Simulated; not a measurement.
# zigzag graphene nanoribbon (N = 5, H/H2 edges): bands by functional and under strain, part 3 of 4

Wanted: the relaxed geometry and the bands of the zigzag graphene nanoribbon (N = 5, H/H2 edges).

DFT PBE, plane waves, PAW; relaxation of a wire's period (the session's first sound run).

So far, band gap (eV): step 3 (bands of the perfect wire, PBE) 0.471; step 4 (LDA PBE, k-mesh 1×1×25) 0.228; step 5 (PBEsol PBE, k-mesh 1×1×25) 0.377; step 6 (r2SCAN PBE, cutoff 500 eV, k-mesh 1×1×25) 1.19.

## Step 9: Strain along the wire, period over the relaxed period 0.97, k-mesh 1×1×25

This step: DFT PBE, plane waves, PAW; relaxation at a fixed period.

The period is set to 0.97 times the relaxed one and the atoms relax within it: strain changes bond lengths and angles, which shifts the bands against each other. Against the first PBE run of this kind, the mesh along the wire has 25 points against 33.

The cell differs from the one that the last finished run ended in (c 2.484 → 2.410 Å).

input.yaml

```yaml
crystal:
  lattice:
    - [17.96, 0.0, 0.0]
    - [0.0, 8.76, 0.0]
    - [0.0, 0.0, 2.409621612]
  atoms:
    - { symbol: H, position: [0.193169007, 0.5, 0.0] }
    - { symbol: C, position: [0.253993562, 0.5, 0.0], spin: 0.17 }
    - { symbol: C, position: [0.411354452, 0.5, 0.0], spin: -0.06 }
    - { symbol: C, position: [0.490612964, 0.5, 0.0], spin: 0.14 }
    - { symbol: C, position: [0.649570081, 0.5, 0.0], spin: -0.09 }
    - { symbol: C, position: [0.726644822, 0.5, 0.0], spin: 0.34 }
    - { symbol: C, position: [0.291806666, 0.5, 0.5], spin: -0.08 }
    - { symbol: C, position: [0.371972486, 0.5, 0.5], spin: 0.15 }
    - { symbol: C, position: [0.530410973, 0.5, 0.5], spin: -0.07 }
    - { symbol: C, position: [0.609019385, 0.5, 0.5], spin: 0.21 }
    - { symbol: C, position: [0.770905454, 0.5, 0.5] }
    - { symbol: H, position: [0.809902591, 0.59912909, 0.5], spin: 0.06 }
    - { symbol: H, position: [0.809902591, 0.40087091, 0.5], spin: 0.06 }
magnetization:
  spin_polarized: true
kpoints:
  mp_grid: { grid: [1, 1, 25] }
  band_path: { path: ["Γ", Z], npoints: 50 }
scf:
  occupations: { method: fermi_dirac, width: 0.05 }
hamiltonian:
  xc: pbe
relax:
  max_steps: 40
  f_tol: 0.02
output:
  stress: true
```

Started as:

```bash
$ dft run input.yaml --threads 4 --pin off --max-ram 16384MiB --backend cpu --events-out ev --progress --plain --runs-dir out
```

Numbers of over 12 decimals in the logs are rounded to 6 here.

The program printed:

```text
Warning: output.stress: scf.convergence.dr2_threshold = 1e-7 eV (the SCF's general default) is looser than the 1.3e-9 eV advised for a printed stress (1e-10 eV for each atom of the cell: 13). What an SCF threshold leaves in a stress goes as its square root, and in the free energy as the threshold itself, and one threshold admits the most on a small cell: [figures from the program's tests cut] Every solve of this run  [...]
[...]
Crystal: 13 atoms, lattice volume = 379.105 Å³
Basis set: ecut = 420 eV, 7305 PW (Γ), exchange–correlation on 250×120×36 points (8 copies of the dense FFT grid, shifted against one another)
Bands: 36, of which v1, the nominal top of the filled ones, is band 22 counted from 1 (21 counted from 0)
Symmetry: 4 space group operations
[...]
k-points: 13 of 25
[...]
Starting moments: Σ|m| = 1.43 μB on 11 of 13 sites
[...]
SCF iter   1: F=—  HF=-2564.118011 eV  |F-HF|=—  |Δ(HF+E_count)|=         —  Δρ=3.75e-2 (↑3.50e-2 ↓3.75e-2)  dr2=2.22e1  dr2_m=2.60e-2  M=0.347 μB ∫|m|=0.577 μB  β_m=0.30  ethr=3.10e-3  ⟨swp⟩=7.6  Hψ=5067  notcnv=0  defer=77
[...]
SCF iter  14: F=-2556.000667 eV  HF=-2556.000667 eV  |F-HF|=1.21e-8  |Δ(HF+E_count)|=   1.27e-7  Δρ=2.93e-6 (↑2.93e-6 ↓2.23e-6)  dr2=5.03e-8  dr2_m=1.38e-8  M=0.993 μB ∫|m|=1.431 μB  ethr=7.00e-10  ⟨swp⟩=3.0  Hψ=2131  notcnv=0
SCF 1 converged in 14 iterations: F = -2556.000667 eV  dr2 = 5.03e-8
[...]
relax step   1: F+E_penalty+E_count = -2556.00066671 eV  Δ(F+E_penalty+E_count) = +0.000e0 eV  max|allowed force component| = 6.594e-1 eV/Å  Δτ_max = 0.0000 Å  (14 SCF iters, dr2 threshold 1.00e-5 eV, accepted)
[...]
SCF iter   7: F=-2556.014739 eV  HF=-2556.014739 eV  |F-HF|=7.88e-9  |Δ(HF+E_count)|=   2.11e-7  Δρ=5.14e-6 (↑5.14e-6 ↓4.55e-6)  dr2=1.67e-7  dr2_m=5.21e-8  M=0.992 μB ∫|m|=1.435 μB  ethr=7.97e-9  ⟨swp⟩=2.0  Hψ=2206  notcnv=0
SCF 2 converged in 7 iterations: F = -2556.014739 eV  dr2 = 1.67e-7
[...]
relax step   2: F+E_penalty+E_count = -2556.01473856 eV  Δ(F+E_penalty+E_count) = -1.407e-2 eV  max|allowed force component| = 2.939e-1 eV/Å  Δτ_max = 0.0243 Å  (7 SCF iters, dr2 threshold 2.72e-5 eV, accepted)
SCF iter   1: F=—  HF=-2556.017788 eV  |F-HF|=—  |Δ(HF+E_count)|=         —  Δρ=5.05e-4 (↑4.89e-4 ↓5.05e-4)  dr2=1.88e-3  dr2_m=3.77e-5  M=0.992 μB ∫|m|=1.436 μB  β_m=0.30  ethr=4.28e-5  ⟨swp⟩=3.5  Hψ=2297  notcnv=0  defer=229
[...]
SCF iter   7: F=-2556.017317 eV  HF=-2556.017317 eV  |F-HF|=8.91e-9  |Δ(HF+E_count)|=   8.75e-9  Δρ=3.01e-6 (↑3.01e-6 ↓2.74e-6)  dr2=2.46e-8  dr2_m=2.51e-8  M=0.992 μB ∫|m|=1.437 μB  ethr=1.17e-9  ⟨swp⟩=1.9  Hψ=2299  notcnv=0
SCF 3 converged in 7 iterations: F = -2556.017317 eV  dr2 = 2.46e-8
[...]
relax step   3: F+E_penalty+E_count = -2556.01731660 eV  Δ(F+E_penalty+E_count) = -2.578e-3 eV  max|allowed force component| = 1.683e-2 eV/Å  Δτ_max = 0.0102 Å  (7 SCF iters, dr2 threshold 5.40e-6 eV, accepted)
[...]
SCF iter   4: F=-2556.017317 eV  HF=-2556.017317 eV  |F-HF|=3.28e-9  |Δ(HF+E_count)|=   1.56e-8  Δρ=5.85e-7 (↑5.85e-7 ↓2.67e-7)  dr2=3.96e-9  dr2_m=3.19e-10  M=0.992 μB ∫|m|=1.437 μB  ethr=4.30e-12  ⟨swp⟩=1.0  Hψ=2761  notcnv=0
SCF 4 converged in 4 iterations: F = -2556.017317 eV  dr2 = 3.96e-9
relax step   4: F+E_penalty+E_count = -2556.01731663 eV  Δ(F+E_penalty+E_count) = -3.176e-8 eV  max|allowed force component| = 1.686e-2 eV/Å  Δτ_max = 0.0000 Å  (4 SCF iters, accepted)
[...]
the band table was solved once a step of the walk had ended and its energy, with any forces and stress, was formed, with the checks that follow a solve (7394 applications of the Hamiltonian). They found nothing against the state; the energy, forces and stress were not computed again (output.eigenvalues in the input reference)
[...]
SCF converged after 4 iterations
Magnetization: 0.9918 μB (21.9959 up, 21.0041 down)
Absolute magnetization: 1.4367 μB (∫|ρ↑−ρ↓|, with the PAW one-centre terms)
[...]
Per-site moments (μB) at R_I (Å): [(-0.00238453, 0.450226), (0.059929, 0.450226), (-0.021468, 0.578817), (0.051260, 0.580278), (-0.033289, 0.571420), (0.137797, 0.571420), (-0.026267, 0.573625), (0.051392, 0.578817), (-0.025497, 0.580278), (0.080481, 0.582719), (-0.010500, 0.460906), (0.027397, 0.460906), (0.027397, 0.460906)]
Free energy (F): -2556.017317 eV
[...]
Internal energy: -2556.015070 eV  (E = F + TS)
E sigma→0 (E₀):  -2556.016193 eV
Entropy (-TS):   -0.002247 eV (-0.173 meV/atom)
Fermi energy:    -0.989720 eV
[...]
--- Forces (eV/Å), atoms counted from 1 ---
  atom   1  H      0.01056853     0.00000000     0.00000000
  atom   2  C     -0.01379929     0.00000000     0.00000000
  atom   3  C      0.01303126     0.00000000     0.00000000
  atom   4  C     -0.01253340     0.00000000     0.00000000
  atom   5  C      0.00768089     0.00000000     0.00000000
  atom   6  C      0.00698997     0.00000000     0.00000000
  atom   7  C      0.01023849     0.00000000     0.00000000
  atom   8  C     -0.01290381     0.00000000     0.00000000
  atom   9  C      0.01333839     0.00000000     0.00000000
  atom  10  C     -0.01441557     0.00000000     0.00000000
  atom  11  C      0.01685615     0.00000000     0.00000000
  atom  12  H     -0.01253691    -0.00624065     0.00000000
  atom  13  H     -0.01253691     0.00624065     0.00000000
  max |Σ_I F_I| component: 2.22e-5 eV/Å
--- Stress (GPa, compression-positive) ---
       -0.024210       0.000000       0.000000
        0.000000      -0.000937       0.000000
        0.000000       0.000000       7.233573
  P = ⅓ Tr σ = 2.4028 GPa (24.028 kbar)
--- Band table (eV; the first three rows and the last of 26) ---
  k-point 0 ↑: bands = [... 18 lower, -4.6610, -4.5811, -3.8411, -1.5737, 1.1430, 1.7612, 1.8937, 2.1115, ... 10 higher]
  k-point 1 ↑: bands = [... 18 lower, -4.6659, -4.6277, -3.9733, -1.5578, 1.1793, 1.7657, 1.9319, 2.1510, ... 10 higher]
  k-point 2 ↑: bands = [... 18 lower, -4.8071, -4.5283, -4.3422, -1.5122, 1.2879, 1.7738, 2.0462, 2.2694, ... 10 higher]
  k-point 12 ↓: bands = [... 18 lower, -3.4164, -3.1597, -3.0992, -0.6758, 1.1092, 1.2881, 1.5595, 2.1001, ... 10 higher]
--- Relaxed structure (4 steps of the walk, 4 accepted, 0 SCFs on fresh bases) ---
  F+E_penalty+E_count = -2556.01731663 eV   max|allowed force component| = 1.686e-2 eV/Å
  atoms:
    - { symbol: H, position: [0.191305, 0.500000, 0.0] }
    - { symbol: C, position: [0.252076, 0.500000, 0.0] }
    - { symbol: C, position: [0.410893, 0.500000, 0.0] }
    - { symbol: C, position: [0.490165, 0.500000, 0.0] }
    - { symbol: C, position: [0.650412, 0.500000, 0.0] }
    - { symbol: C, position: [0.727542, 0.500000, 0.0] }
    - { symbol: C, position: [0.290741, 0.500000, 0.500000] }
    - { symbol: C, position: [0.370843, 0.500000, 0.500000] }
    - { symbol: C, position: [0.530598, 0.500000, 0.500000] }
    - { symbol: C, position: [0.609253, 0.500000, 0.500000] }
    - { symbol: C, position: [0.772416, 0.500000, 0.500000] }
    - { symbol: H, position: [0.811511, 0.599221, 0.500000] }
    - { symbol: H, position: [0.811511, 0.400779, 0.500000] }
```

Elapsed: 69 s, on 4 threads of Arm Neoverse V1, shared host; peak memory 1.1 GiB; 4.5 min of CPU time.

Step by step:

```
step  energy less that of the first step (eV)  largest force component (eV/Å)
   1                                   0.0000                          0.6594
   2                                  -0.0141                          0.2939
   3                                  -0.0167                          0.0168
   4                                  -0.0167                          0.0169
```

The run keeps the 4 symmetry operations that it works with, so distortions that break them were not tested.

The atoms that moved most (Å):

```
atom      dx      dy     dz  length
  C2  -0.034   0.000  0.000   0.034
  H1  -0.033   0.000  0.000   0.033
 H12   0.029   0.001  0.000   0.029
 H13   0.029  -0.001  0.000   0.029
 C11   0.027   0.000  0.000   0.027
  C8  -0.020   0.000  0.000   0.020
  C7  -0.019   0.000  0.000   0.019
  C6   0.016   0.000  0.000   0.016
```

The relaxed structure:

```xyz
13
Lattice="17.9600 0.0000 0.0000 0.0000 8.7600 0.0000 0.0000 0.0000 2.4096" Properties=species:S:1:pos:R:3
H     3.4358    4.3800    0.0000
C     4.5273    4.3800    0.0000
C     7.3796    4.3800    0.0000
C     8.8034    4.3800    0.0000
C    11.6814    4.3800    0.0000
C    13.0667    4.3800    0.0000
C     5.2217    4.3800    1.2048
C     6.6603    4.3800    1.2048
C     9.5295    4.3800    1.2048
C    10.9422    4.3800    1.2048
C    13.8726    4.3800    1.2048
H    14.5747    5.2492    1.2048
H    14.5747    3.5108    1.2048
```

Numbers from this step:

```
energy at zero smearing : -2556.0162 eV
total moment            : 0.9918 μB
absolute moment         : 1.437 μB
band gap                : 0.382 eV
```

Electronic bands along the path, in eV, zero at the Fermi level:

```
  point  up 21  up 22  up 23  up 24  down 20  down 21  down 22  down 23
      Γ  -2.85  -0.58   2.13   2.75    -3.47    -2.80     0.17     2.30
halfway  -2.46  -0.22   2.35   3.51    -3.79    -2.22     0.56     2.63
      Z  -2.37  -0.50   1.95   1.98    -2.29    -2.21     0.31     2.16
```

The gap is 0.382 eV, against 0.471 eV under PBE at the relaxed period, with an absolute moment of 1.44 μB a cell.

## Step 10: Strain along the wire, period over the relaxed period 1.1, k-mesh 1×1×22

The period is set to 1.1 times the relaxed one and the atoms relax within it: strain changes bond lengths and angles, which shifts the bands against each other. Against the first PBE run of this kind, the mesh along the wire has 22 points against 33.

The cell differs from the one that the last finished run ended in (c 2.410 → 2.733 Å).

input.yaml: that of step 9 with these lines changed.

```diff
@@ -4,3 +4,3 @@
     - [0.0, 8.76, 0.0]
-    - [0.0, 0.0, 2.409621612]
+    - [0.0, 0.0, 2.7325605909]
   atoms:
@@ -22,3 +22,3 @@
 kpoints:
-  mp_grid: { grid: [1, 1, 25] }
+  mp_grid: { grid: [1, 1, 22] }
   band_path: { path: ["Γ", Z], npoints: 50 }
```

The program printed:

```text
[...]
Crystal: 13 atoms, lattice volume = 429.913 Å³
Basis set: ecut = 420 eV, 8441 PW (Γ), exchange–correlation on 250×120×40 points (8 copies of the dense FFT grid, shifted against one another)
Bands: 36, of which v1, the nominal top of the filled ones, is band 22 counted from 1 (21 counted from 0)
[...]
- { symbol: C, position: [0.724236, 0.5, 0.0] }
    - { symbol: C, position: [0.294740, 0.5, 0.5] }
    - { symbol: C, position: [0.374534, 0.5, 0.5] }
    - { symbol: C, position: [0.530284, 0.5, 0.5] }
    - { symbol: C, position: [0.608165, 0.5, 0.5] }
    - { symbol: C, position: [0.767295, 0.5, 0.5] }
    - { symbol: H, position: [0.805713, 0.599147, 0.5] }
    - { symbol: H, position: [0.805713, 0.400853, 0.5] }
[key lines of the parts left out:]
SCF converged after 8 iterations
Magnetization: 0.9804 μB (21.9902 up, 21.0098 down)
Free energy (F): -2554.040249 eV
Fermi energy:    -1.420086 eV
P = ⅓ Tr σ = -5.5104 GPa (-55.104 kbar)
```

The job ended after 74 s (4 threads; peak memory 1.2 GiB; 4.8 min of CPU time).

Relaxation path:

```
step  energy less that of the first step (eV)  largest force component (eV/Å)
   1                                   0.0000                          1.0232
   2                                  -0.0601                          0.1447
   3                                  -0.0607                          0.0471
   4                                  -0.0608                          0.0171
```

The run keeps the 4 symmetry operations that it works with, so distortions that break them were not tested.

The atoms that moved most (Å):

```
atom      dx     dy     dz  length
  C2   0.085  0.000  0.000   0.085
  H1   0.084  0.000  0.000   0.084
 H13  -0.075  0.000  0.000   0.075
 H12  -0.075  0.000  0.000   0.075
 C11  -0.065  0.000  0.000   0.065
  C7   0.053  0.000  0.000   0.053
  C8   0.046  0.000  0.000   0.046
  C6  -0.043  0.000  0.000   0.043
```

The relaxed structure:

```xyz
13
Lattice="17.9600 0.0000 0.0000 0.0000 8.7600 0.0000 0.0000 0.0000 2.7326" Properties=species:S:1:pos:R:3
H     3.5528    4.3800    0.0000
C     4.6465    4.3800    0.0000
C     7.4145    4.3800    0.0000
C     8.8263    4.3800    0.0000
C    11.6340    4.3800    0.0000
C    13.0073    4.3800    0.0000
C     5.2935    4.3800    1.3663
C     6.7266    4.3800    1.3663
C     9.5239    4.3800    1.3663
C    10.9226    4.3800    1.3663
C    13.7806    4.3800    1.3663
H    14.4706    5.2485    1.3663
H    14.4706    3.5115    1.3663
```

Numbers from this step:

```
energy at zero smearing : -2554.0380 eV
total moment            : 0.9804 μB
absolute moment         : 1.542 μB
band gap                : 0.322 eV
```

The gap is 0.322 eV, against 0.471 eV under PBE at the relaxed period, with an absolute moment of 1.54 μB a cell.

(Part 3 of 4 ends here.)

[Logs are printed without paths, hosts, clocks, repeated set-up lines and the standing remarks that a program may print on its own settings, such as how far it seeks lower states.]

[Hosts, paths, dates, database ids (printed as entryN), source tags and the programs' standing remarks are cut or masked in the printed files.]
